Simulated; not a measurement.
The calculation used an electronic-structure code, DFT PBE, scalar-relativistic, plane waves, PAW. Settings: cutoff 420 eV, Γ-centred meshes spaced at most about 0.3 Å⁻¹, and about 0.25 Å⁻¹ or finer for metals (2π included), Gaussian smearing. No spin polarisation.

These are static total energies at zero pressure.

Two forms of Hf₄N₂O were relaxed alike.

A.

```
CELL_PARAMETERS angstrom
3.28779 -4.45958 0.00000
3.28779 4.45958 0.00000
0.00000 0.00000 3.19846
ATOMIC_POSITIONS crystal
Hf 0.25784 0.25784 0.50000
Hf 0.74216 0.74216 0.50000
Hf 0.74205 0.25795 0.00000
Hf 0.25795 0.74205 0.00000
N 0.00000 0.50000 0.50000
N 0.50000 0.00000 0.50000
O 0.00000 0.00000 0.00000
```

B.

```
CELL_PARAMETERS angstrom
4.58779 0.00000 0.00000
0.00000 4.58779 0.00000
0.00000 0.00000 4.46188
ATOMIC_POSITIONS crystal
Hf 0.00000 0.00000 0.00000
Hf 0.50000 0.50000 0.00000
Hf 0.00000 0.50000 0.50000
Hf 0.50000 0.00000 0.50000
N 0.00000 0.50000 0.00000
N 0.50000 0.00000 0.00000
O 0.00000 0.00000 0.50000
```

Question: Which would you expect to be lower, and how large is the difference?

Answer: A is lower, by 9 meV/atom. A has space group Cmmm (No. 65), 13.4 Å³/atom and no gap on its mesh; B has space group P4/mmm (No. 123), 13.4 Å³/atom and no gap. Counting N or O atoms around Hf (for each partner element, those within 1.25 times its shortest distance or 1.15 times the sum of covalent radii, where it is the nearest in units of that sum or under 1.3; a slash parts the counts of unlike sites), A has Hf 4/5 and B has Hf 4/6. In A, Hf on a site of symmetry 2mm is surrounded by 2 N at 2.23 Å, 2 O at 2.33 Å and 11 Hf at 3.12–3.27 Å; N is surrounded by 6 Hf at 2.23–2.29 Å; O is surrounded by 6 Hf at 2.30–2.33 Å; 1 more site not described. In B, Hf on a site of symmetry 4/mmm is surrounded by 2 O at 2.23 Å, 4 N at 2.29 Å and 12 Hf at 3.20–3.24 Å; N is surrounded by 6 Hf at 2.23–2.29 Å; O has 6 Hf at 2.23–2.29 Å; 2 more sites not described. Both come from invented guesses. The lowest form computed isn't among them: it has space group P-3m1 (No. 164), 13.5 Å³/atom and lies 54 meV/atom below the best shown.

The k mesh leaves some 4 meV/atom of noise in the energy of each metallic cell. Spin–orbit coupling, which can matter for Hf, is left out. Cells relaxed within their symmetry can be saddle points. Some candidate types were left out of the draw beforehand, so a known form may be missing.
